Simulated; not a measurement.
Structures of Sc$_{3}$Re: which is lowest?

Plane-wave DFT with scalar-relativistic PAW potentials, cutoff 420 eV, Γ-centred meshes chosen by cell and gap, Gaussian smearing with energies taken to zero width. Every cell was relaxed (cell and atoms) in a run of its own, within the symmetry of its start. Functional: PBE.

Relaxed structures (starts from databases or built by putting these elements on another compound's sites):
A. Pm-3n, 8 atoms in the computed cell, a = 5.440 Å; sites (symmetry × multiplicity) Sc -4m.2 × 6, Re m-3. × 2; start: built
B. Fm-3m, 4 atoms in the computed cell, a = 6.794 Å; sites (symmetry × multiplicity) Sc -43m × 8 + m-3m × 4, Re m-3m × 4; start: built
C. Cc, 8 atoms in the computed cell, a = 8.605 Å, b = 7.009 Å, c = 5.602 Å, β = 94.6°; sites (symmetry × multiplicity) Sc 1 × 4 + 1 × 4 + 1 × 4, Re 1 × 4; start: built
D. Pm-3m, 4 atoms in the computed cell, a = 4.307 Å; sites (symmetry × multiplicity) Sc 4/mm.m × 3, Re m-3m × 1; start: built

Question: Rank them by energy. Could pressure change the order?

Answer:
```tsv
structure	group	E − E(lowest) (meV/atom)	V (Å³/atom)	gap on mesh (eV)
C	Cc	0.0	21.05	0.00
B	Fm-3m	8.0	19.60	0.00
D	Pm-3m	86	19.98	0.00
A	Pm-3n	162	20.13	0.00
```

C is lowest, 8 meV/atom under B. B is denser by 1.45 Å³/atom, so pressure favours it: ΔE/ΔV, with ΔE in eV and 1 eV/Å³ = 160.2 GPa, gives about 0.9 GPa for equal enthalpy if both cells were rigid, a rough figure since the two compress differently. Other structures may lie lower than all of these, and vibrations aren't counted.

Spin-orbit coupling is left out, which matters for the bands of heavy elements.

Cost: 4 timed runs behind this (PBE cell relaxation; inputs of 4 to 8 atoms) took 26 s to 5.1 min of wall time each, on one thread of Intel Xeon Platinum 8581C (Emerald Rapids). Launch command: `dft run input.yaml --threads 1 --pin off --max-ram 2560MiB --backend cpu --events-out ev --progress --plain --runs-dir out`. The hosts were shared, and the program was a development build.
